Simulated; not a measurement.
## 7 guesses for SiSnTe3 and where they end

The calculation used an electronic-structure code, DFT PBE, scalar-relativistic, plane waves, PAW. Settings: cutoff 420 eV, Γ-centred meshes spaced at most about 0.3 Å⁻¹, and about 0.25 Å⁻¹ or finer for metals (2π included), Gaussian smearing. No spin polarisation in the final relaxations.

Each guess was relaxed in cell and atoms at zero pressure, within the symmetry of its start. These are static total energies at zero pressure. Coordination counts Te atoms around Si and Sn (those within 1.25 times the shortest such distance or 1.15 times the sum of covalent radii, 1.27 where that leaves under three; a plus sign parts nearer from farther groups; the shortest distance is added where it exceeds 1.18 times the sum of covalent radii).

| guess | made from | start group | V start (Å³/atom) | end group | V end (Å³/atom) | coordination at the end | gap on mesh (eV) | E over the lowest end (meV/atom) |
| --- | --- | --- | --- | --- | --- | --- | --- | --- |
| 1 | random cell | P4/mmm | 34.6 | ? | ? | ? | ? | ? |
| 2 | KCoF3 type | Pm-3m | 24.3 | Pm-3m (cubic perovskite) | 30.1 | Si 6, Sn 12 from 3.8 Å | 0 | 221 |
| 3 | VPbO3 type | P4mm | 27.5 | P4mm | 33.5 | Si 1+4, Sn 4+4 | 0 | 0 |
| 4 | random cell | P-62m | 35.1 | P-62m | 39.1 | Si 6+6 from 4.0 Å, Sn 3+3 | 0 | 605 |
| 5 | Yb3SnO type | Pm-3m | 30.9 | Pm-3m | 36.4 | Si 12 from 4.0 Å, Sn 6 | 0 | 789 |
| 6 | PrBPt3 type | P4mm | 27.7 | P4mm | 37.5 | Si 1+4, Sn 4+4 | 0 | 17 |
| 7 | NaIO3 type | Cmmm | 23.8 | Cmmm | 39.0 | Si 2, Sn 6 | 0 | 480 |

Guess 1 as it starts:

```cif
data_structure
_symmetry_space_group_name_H-M 'P4/mmm'
_symmetry_Int_Tables_number 123
_cell_length_a 6.2684
_cell_length_b 6.2684
_cell_length_c 4.4013
_cell_angle_alpha 90.000
_cell_angle_beta 90.000
_cell_angle_gamma 90.000
_cell_volume 172.94
loop_
_atom_site_label
_atom_site_type_symbol
_atom_site_symmetry_multiplicity
_atom_site_Wyckoff_symbol
_atom_site_fract_x
_atom_site_fract_y
_atom_site_fract_z
_atom_site_occupancy
Si1 Si 1 b 0.00000 0.00000 0.50000 1
Sn1 Sn 1 c 0.50000 0.50000 0.00000 1
Te1 Te 2 e 0.00000 0.50000 0.50000 1
Te2 Te 1 d 0.50000 0.50000 0.50000 1
```

Problem. Predict the end of this guess and its energy over the lowest end.

Solution. It ends in space group P4/mmm (No. 123), with a = 5.993 Å, c = 6.029 Å, 43.3 Å³/atom and no gap. It lies 0.58 eV/atom over the lowest end, above guess 7 and below guess 4. Counting Te atoms around Si and Sn, this end has Si 4 from 3.0 Å, Sn 2 and the lowest (guess 3) has Si 1+4, Sn 4+4. This end holds Te–Te nets (shortest 3.00 Å); in the lowest (guess 3) the shortest Te–Te distance is 3.60 Å.

```cif
data_structure
_symmetry_space_group_name_H-M 'P4/mmm'
_symmetry_Int_Tables_number 123
_cell_length_a 5.9930
_cell_length_b 5.9930
_cell_length_c 6.0290
_cell_angle_alpha 90.000
_cell_angle_beta 90.000
_cell_angle_gamma 90.000
_cell_volume 216.54
loop_
_atom_site_label
_atom_site_type_symbol
_atom_site_symmetry_multiplicity
_atom_site_Wyckoff_symbol
_atom_site_fract_x
_atom_site_fract_y
_atom_site_fract_z
_atom_site_occupancy
Si1 Si 1 b 0.00000 0.00000 0.50000 1
Sn1 Sn 1 c 0.50000 0.50000 0.00000 1
Te1 Te 2 e 0.00000 0.50000 0.50000 1
Te2 Te 1 d 0.50000 0.50000 0.50000 1
```

Energies over the elements count from the elements' standard structures at the same level, with no fitted energy shifts. The references include grey tin.

Problem. Is the lowest end bound against the elements?

Solution. No: its formation energy is +0.06 eV/atom. It can't be a ground state, since the elements alone are lower.

Weakly bound directions are ill-defined at this level, which has no dispersion term (P4mm at 37.5 Å³/atom), and this can change margins and order among such cells. Spin–orbit coupling, which can matter for Te, is left out. The reference form of Te is held partly by dispersion forces, which this level lacks. Cells relaxed within their symmetry can be saddle points. A lower structure may well exist outside this small set. Some structure types and database cells were kept out of the candidates from the start, so a known form may be missing.

Timing: 7 of the runs behind this (PBE cell relaxation; inputs of 5 atoms) needed 93 s to 12 min of wall time each (median 3.4 min), on one thread of Intel Xeon at 2.5 GHz (Skylake/Cascade Lake). Launch command: `dft run input.yaml --threads 1 --pin off --max-ram 2560MiB --backend cpu --events-out ev --progress --plain --runs-dir out`. The hosts were shared with other jobs. The program was a development build.
